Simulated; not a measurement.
**O on Cu(111): change of the work function**

Wanted: Δφ(θ) for O/Cu(111), starting from the fcc site.

Calculated with an electronic-structure code; plane-wave DFT, PBE, built-in PAW (set soft_1); PAW set soft_1.

## 1. Set-up

The cell holds 4 atoms: 4 Cu. Cell: a = 2.553 Å, b = 2.553 Å, c = 24.253 Å, α = 90.0°, β = 90.0°, γ = 60.0°. Vacuum lies along c.

## 2. The clean slab

The bare slab comes first, as the zero from which every change is counted. The two lowest layers are held at bulk places and the upper ones relax. The dipole correction removes the false field that a one-sided slab makes across the periodic vacuum, so each face gets a flat vacuum level of its own.

input.yaml

```yaml
crystal:
  lattice:
    - [2.5526554801, 0.0, 0.0]
    - [1.27632774, 2.2106644929, 0.0]
    - [0.0, 0.0, 24.2527034153]
  atoms:
    - { symbol: Cu, position: [0.0, 0.0, 0.3710926508] }
    - { symbol: Cu, position: [0.3333333333, 0.3333333333, 0.4570308836] }
    - { symbol: Cu, position: [0.6666666667, 0.6666666667, 0.5429691164] }
    - { symbol: Cu, position: [0.0, 0.0, 0.6289073492] }
kpoints:
  mp_grid: { grid: [12, 12, 1] }
hamiltonian:
  xc: pbe
  pseudopotentials: { kind: paw, paw: { folder: soft_1 } }
scf:
  occupations: { method: fermi_dirac, width: 0.1 }
  convergence: { dr2_threshold: 1.0e-08 }
efield:
  axis: 3
  dipole_correction: true
  ramp_position: 0.97
  ramp_width: 0.06
relax:
  f_tol: 0.02
  max_steps: 60
  constraints: [{ sites: [0, 1] }]
output:
  write_potential: true
  write_density: true
  volumetric_format: npy
```

On the command line:

```sh
dft run input.yaml --threads 4 --pin off --max-ram 16384MiB --backend cpu --events-out ev --progress --plain --runs-dir out
```

Numbers of over 12 decimals in the logs are rounded to 6 here.

Log:

```text
Engine: dft, aarch64-unknown-linux-gnu
Pseudopotentials: kind: paw
Pseudopotential: Cu, paw, valence charge 19, recommended cutoff 420 eV (normal), soft_1/Cu.paw
Functional definition: PBE
  parameter kappa = 0.804
  parameter beta = 0.066725
  exchange = pbe_x(kappa = kappa, mu = beta*pi^2/3)
  correlation = pbe_c(beta = beta)
Crystal: 4 atoms, lattice volume = 136.860 Å³
Basis set: ecut = 420 eV, 2739 PW (Γ), exchange–correlation on 36×36×360 points (8 copies of the dense FFT grid, shifted against one another)
Bands: 46, of which v1, the nominal top of the filled ones, is band 38 counted from 1 (37 counted from 0)
Symmetry: 6 space group operations
k-points: 19 of 144 (time reversal used)
Non-local potential: Cu, projectors of the file, l = 0: 3, l = 1: 2, l = 2: 3, l = 3: 1
PAW form: soft (Blöchl's): semilocal exchange-correlation on the pseudo side does not see the compensation charge
PAW one-centre angular grid: Cu, 590 points (default); XC on 64 Gauss nodes
Initial density: superposition of atomic densities (neutral atoms: chi_scale 0, normalization atom)
Initial wavefunctions: pseudopotential atomic-orbital guess
Functional: x = pbe(κ = 0.804, μ = 0.219515), c = pbe(β = 0.066725)
SCF iter   1: F=—  HF=-26503.122135 eV  |F-HF|=—  |Δ(HF+E_count)|=         —  Δρ=1.49e-1  dr2=1.85e1  ethr=3.10e-3  p=0.000 e·Å  D=7.52e-14 V/Å  ΔV_dip=-0.00 eV  dr2_dipole=1.31e-7  V_vac-E_F(+/−)=4.32/4.32 eV  ⟨swp⟩=8.7  Hψ=3911  notcnv=0  defer=8
efield: sawtooth ramp at fractional position 0.9700 (set: `efield.ramp_position`, or a place that a band, a saddle search or an elastic batch's reference lends), width 0.0600; the density the first Hamiltonian is built on has a dipole p = 0.000 e·Å; the dipole correction subtracts the counter field D = 7.52e-14 V/Å, which shifts the + side's vacuum level by -0.00 eV against the − side's; the planar-averaged density in the ramp window peaks in size at 6.2e-5 e/Å³
preconditioner: auto → LDOS  [metal: Δε(μ)=0.092 eV  Ē_g=7.653 eV  σ=0.100 eV  W_gap=0.23  n_scr=18 (ndim 8)  ℏωp=21.1 eV  f_vac=0.613  D(μ)=1.73/eV (n_scr^D=10)  β→1.0]
SCF iter   2: F=—  HF=-26521.524225 eV  |F-HF|=—  |Δ(HF+E_count)|=    1.84e1  Δρ=2.96e-1  dr2=6.37e1  ethr=3.10e-3  p=-0.000 e·Å  D=-4.11e-5 V/Å  ΔV_dip=0.00 eV  dr2_dipole=3.53e-7  V_vac-E_F(+/−)=3.33/3.33 eV  ⟨swp⟩=4.0  Hψ=2932  notcnv=0  defer=27  recentre
SCF iter   3: F=—  HF=-26500.114215 eV  |F-HF|=—  |Δ(HF+E_count)|=    2.14e1  Δρ=4.31e-2  dr2=1.65e0  ethr=3.10e-3  p=-0.000 e·Å  D=-7.94e-6 V/Å  ΔV_dip=0.00 eV  dr2_dipole=1.95e-7  V_vac-E_F(+/−)=4.66/4.66 eV  ⟨swp⟩=4.0  Hψ=2434  notcnv=0  defer=29
SCF iter   4: F=—  HF=-26499.855258 eV  |F-HF|=—  |Δ(HF+E_count)|=   2.59e-1  Δρ=1.57e-2  dr2=1.82e-1  ethr=2.17e-3  p=-0.000 e·Å  D=-1.08e-5 V/Å  ΔV_dip=0.00 eV  dr2_dipole=5.14e-8  V_vac-E_F(+/−)=4.67/4.67 eV  ⟨swp⟩=2.1  Hψ=1542  notcnv=0  defer=28
SCF iter   5: F=—  HF=-26499.820979 eV  |F-HF|=—  |Δ(HF+E_count)|=   3.43e-2  Δρ=4.38e-3  dr2=1.22e-2  ethr=2.39e-4  p=-0.000 e·Å  D=-2.31e-6 V/Å  ΔV_dip=0.00 eV  dr2_dipole=1.16e-8  V_vac-E_F(+/−)=4.78/4.78 eV  ⟨swp⟩=2.0  Hψ=1495  notcnv=0  defer=28
SCF iter   6: F=—  HF=-26499.822692 eV  |F-HF|=—  |Δ(HF+E_count)|=   1.71e-3  Δρ=1.12e-3  dr2=6.48e-4  ethr=1.61e-5  p=-0.000 e·Å  D=-9.65e-7 V/Å  ΔV_dip=0.00 eV  dr2_dipole=1.48e-9  V_vac-E_F(+/−)=4.78/4.78 eV  ⟨swp⟩=2.0  Hψ=1326  notcnv=0  defer=28
SCF iter   7: F=—  HF=-26499.824184 eV  |F-HF|=—  |Δ(HF+E_count)|=   1.49e-3  Δρ=1.77e-4  dr2=2.89e-5  ethr=8.53e-7  p=0.000 e·Å  D=1.00e-6 V/Å  ΔV_dip=-0.00 eV  dr2_dipole=2.03e-10  V_vac-E_F(+/−)=4.79/4.79 eV  ⟨swp⟩=2.4  Hψ=1412  notcnv=0  defer=28
SCF iter   8: F=—  HF=-26499.824195 eV  |F-HF|=—  |Δ(HF+E_count)|=   1.10e-5  Δρ=9.45e-5  dr2=1.65e-5  ethr=3.80e-8  p=-0.000 e·Å  D=-3.60e-6 V/Å  ΔV_dip=0.00 eV  dr2_dipole=5.30e-10  V_vac-E_F(+/−)=4.79/4.79 eV  ⟨swp⟩=2.7  Hψ=1769  notcnv=0  defer=28
SCF iter   9: F=—  HF=-26499.824192 eV  |F-HF|=—  |Δ(HF+E_count)|=   3.43e-6  Δρ=4.75e-5  dr2=4.34e-6  ethr=2.17e-8  p=0.000 e·Å  D=3.13e-6 V/Å  ΔV_dip=-0.00 eV  dr2_dipole=1.37e-10  V_vac-E_F(+/−)=4.79/4.79 eV  ⟨swp⟩=1.1  Hψ=847  notcnv=0  defer=28
SCF iter  10: F=—  HF=-26499.824185 eV  |F-HF|=—  |Δ(HF+E_count)|=   7.11e-6  Δρ=1.24e-5  dr2=1.84e-7  ethr=5.71e-9  p=-0.000 e·Å  D=-2.59e-6 V/Å  ΔV_dip=0.00 eV  dr2_dipole=2.81e-10  V_vac-E_F(+/−)=4.79/4.79 eV  ⟨swp⟩=2.2  Hψ=1151  notcnv=0  defer=28
SCF iter  11: F=—  HF=-26499.824185 eV  |F-HF|=—  |Δ(HF+E_count)|=   5.75e-8  Δρ=6.89e-6  dr2=4.14e-8  ethr=2.42e-10  p=0.000 e·Å  D=3.45e-7 V/Å  ΔV_dip=-0.00 eV  dr2_dipole=3.75e-11  V_vac-E_F(+/−)=4.79/4.79 eV  ⟨swp⟩=2.2  Hψ=1320  notcnv=0  defer=28
SCF iter  12: F=-26499.824185 eV  HF=-26499.824185 eV  |F-HF|=2.84e-8  |Δ(HF+E_count)|=   5.71e-8  Δρ=2.08e-6  dr2=5.14e-9  ethr=1.32e-11  p=0.000 e·Å  D=5.09e-7 V/Å  ΔV_dip=-0.00 eV  dr2_dipole=1.68e-12  V_vac-E_F(+/−)=4.79/4.79 eV  ⟨swp⟩=9.6  Hψ=5636  notcnv=0
SCF 1 converged in 12 iterations: F = -26499.824185 eV  dr2 = 5.14e-9
  greatest PAW one-centre occupation: 1.000 electrons in one spin orbital (limit 2), on the Cu atom at site 3 (counted from 0), in its partial waves of l = 0
relax step   1: F+E_penalty+E_count = -26499.82418497 eV  Δ(F+E_penalty+E_count) = +0.000e0 eV  max|allowed force component| = 1.676e-2 eV/Å  Δτ_max = 0.0000 Å  (12 SCF iters, accepted)
NSCF: frozen V_eff on 19 k-points
the band table was solved once a step of the walk had ended and its energy, with any forces and stress, was formed, with the checks that follow a solve (4638 applications of the Hamiltonian). They found nothing against the state; the energy, forces and stress were not computed again (output.eigenvalues in the input reference)
WARN: The output density's exchange-correlation potential varies sharply where the density is thin. Do not read a vacuum level from v_tot or v_xc, or from such a field of the output density. On a cell that repeats whose density bears no net charge and no dipole along the vacuum's axis use v_es (v_loc + v_h of the components); under efield.dipole_correction with no amplitude use v_es + v_field, which holds any externa [...]
SCF converged after 12 iterations
Free energy (F): -26499.824185 eV
Harris-Foulkes:  -26499.824185 eV  (|F-HF|=2.84e-8)
Internal energy: -26499.785784 eV  (E = F + TS)
E sigma→0 (E₀):  -26499.804985 eV
Entropy (-TS):   -0.038401 eV (-9.600 meV/atom)
Fermi energy:    2.557641 eV
Dipole field:    D = 0.000003 V/Å  (p = 0.000002 e·Å, saw-weighted, corrected)
Work function:   Φ+ = 4.7857 eV   Φ− = 4.7858 eV
Levels:          The Fermi level and band energies are counted from a zero that moves with the ramp; work functions are not
--- Per-component energies (eV) ---
  E_band       = -2505.937009
  E_kinetic    = 1045.438387
  E_local      = -183466.085934  (includes V_loc(G=0)·N_el)
  E_nonlocal   = 3565.825320
  E_hartree    = 89838.752335
  E_xc         = -273.619854
  E_vxc        = -353.094544  (∫ρ·V_xc dr)
  E_paw        = -7265.250818  (= ΣΔE_a)
  E_vpaw       = -2975.516179  (= ΣTr[D̂ρ^β])
  E_aug_tail   = 0.003794  (compensation charges beyond the density's cutoff)
  E_efield     = 0.000000  (sawtooth field / dipole correction)
  E_vefield    = 0.000000  (∫n·V_field dr)
  E_ewald      = 70055.150985
  E_smearing   = -0.038401  (= −TS)
  E_closure    = 0.000000  (closes the sum)
  Σ components = -26499.824185   (vs F -26499.824185, Δ=0.00e0)
--- Forces (eV/Å), atoms counted from 1 ---
  atom   1  Cu     0.00000000     0.00000000     0.01674571
  atom   2  Cu     0.00000000     0.00000000     0.00833560
  atom   3  Cu     0.00000000     0.00000000    -0.00833707
  atom   4  Cu    -0.00000000    -0.00000000    -0.01675538
  max |Σ_I F_I| component: 1.11e-5 eV/Å
--- Band table (eV; the first three rows and the last of 19) ---
  k-point 0: bands = [... 34 lower, 0.5589, 0.8457, 0.8457, 0.9850, 0.9850, 1.3346, 2.3064, 6.7860, ... 4 higher]
  k-point 1: bands = [... 34 lower, 0.5642, 0.6294, 0.8160, 0.8431, 0.9881, 1.7667, 2.8566, 6.9647, ... 4 higher]
  k-point 2: bands = [... 34 lower, 0.4999, 0.5672, 0.8354, 0.9956, 1.0679, 2.4965, 3.9830, 7.5000, ... 4 higher]
  k-point 18: bands = [... 34 lower, 0.9015, 0.9078, 5.9815, 6.2293, 6.2293, 7.0066, 7.0066, 7.7558, ... 4 higher]
--- Relaxed structure (1 steps of the walk, 1 accepted, 0 SCFs on fresh bases) ---
  F+E_penalty+E_count = -26499.82418497 eV   max|allowed force component| = 1.676e-2 eV/Å
  atoms:
    - { symbol: Cu, position: [0.0, 0.0, 0.3710926508] }
    - { symbol: Cu, position: [0.333333, 0.333333, 0.4570308836] }
    - { symbol: Cu, position: [0.666667, 0.666667, 0.5429691164] }
    - { symbol: Cu, position: [0.0, 0.0, 0.6289073492] }
```

Wall time 5.6 s (4 threads of Arm Neoverse V1, shared host); peak memory 0.47 GiB; 21 s of CPU time.

Hardly anything moved in the relaxation; the energy changed by under 0.2 meV an atom.

This step gave:

```yaml
energy_at_zero_smearing: -26499.8050 eV
work_function_upper_face: 4.786 eV
dipole_along_the_normal: 1.98e-6 e·Å
```

Running mean over 2.084 Å of the planar mean; the ramp of the sawtooth is left out. Table of electron's electrostatic potential energy less the Fermi level by z:

```
z (Å)  electron's electrostatic potential energy less the Fermi level (eV)
    3                                                                 4.79
    4                                                                 4.79
    5                                                                 4.78
    6                                                                 4.73
    7                                                                 4.11
    8                                                                -3.26
    9                                                                -9.47
   10                                                                -9.71
   11                                                                -9.76
   12                                                                -9.74
   13                                                                -9.75
   14                                                                -9.72
   15                                                                -9.62
   16                                                                -6.02
   17                                                                 3.40
   18                                                                 4.68
   19                                                                 4.78
   20                                                                 4.79
   21                                                                 4.79
```

The work function of the upper face is 4.79 eV.

(Part 1 of 4 ends here.)

[Logs are printed without paths, hosts, clocks, repeated set-up lines and the standing remarks that a program may print on its own settings, such as how far it seeks lower states.]

[Hosts, paths, dates, database ids (printed as entryN), source tags and the programs' standing remarks are cut or masked in the printed files.]

[Maps of the electrostatic potential energy from the program leave out the sawtooth potential of an applied field or a dipole correction, so their vacuum need not be flat; planar profiles and work functions include it.]
